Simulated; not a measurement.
The calculation used DFT PBE, scalar-relativistic, plane waves, PAW. Settings: cutoff 420 eV, Γ-centred meshes spaced at most about 0.3 Å⁻¹, and about 0.25 Å⁻¹ or finer for metals (2π included), Gaussian smearing. No spin polarisation.

These are static total energies at zero pressure.

Problem. Order these relaxed structures of Y3C2 by energy, lowest first, with the energy over the lowest of them.
1.

```
Y C
1.0
     2.73975   -5.76598    0.00000
     2.73975    5.76598    0.00000
     0.00000    0.00000    3.29320
Y C
3 2
Direct
  0.00000 0.00000 0.50000
  0.65220 0.34780 0.50000
  0.34780 0.65220 0.50000
  0.63144 0.63144 0.00000
  0.36856 0.36856 0.00000
```

2.

```
Y C
1.0
     5.93020    0.00000    0.00000
     0.00000    5.93020    0.00000
     0.00000    0.00000    5.93020
Y C
6 4
Cartesian
  0.0000 2.9651 2.9651
  0.0000 2.9651 0.0000
  2.9651 0.0000 2.9651
  0.0000 0.0000 2.9651
  2.9651 0.0000 0.0000
  2.9651 2.9651 0.0000
  1.4826 1.4826 1.4826
  1.4826 4.4477 4.4477
  4.4477 4.4477 1.4826
  4.4477 1.4826 4.4477
```

3.

```
Y C
1.0
     6.31245    0.00000    0.00000
    -3.15623    5.46675    0.00000
     0.00000    0.00000    3.24893
Y C
3 2
Direct
  0.40791 0.40791 0.50000
  0.59210 0.00000 0.50000
  0.00000 0.59210 0.50000
  0.33333 0.66667 0.00000
  0.66667 0.33333 0.00000
```

Solution. 1 (0 meV/atom), 3 (164 meV/atom), 2 (472 meV/atom). Forms: cell 1 Cmmm; cell 3 P-62m; cell 2 Pn-3m. Counting C atoms around Y (those within 1.25 times the shortest such distance or 1.15 times the sum of covalent radii, 1.27 where that leaves under three): cell 1 has Y 4; cell 3 has Y 4; cell 2 has Y 4. Cell 1 holds C–C pairs (shortest 1.44 Å) (bonds between like non-metal atoms; other contacts aren't counted). All come from invented guesses. The lowest form computed isn't among them: it has space group P-3m1 (No. 164), 21.1 Å³/atom and lies 222 meV/atom below the best shown.

Cells relaxed within their symmetry can be saddle points. Some types were kept out of the candidates beforehand, so the set may lack a known form.
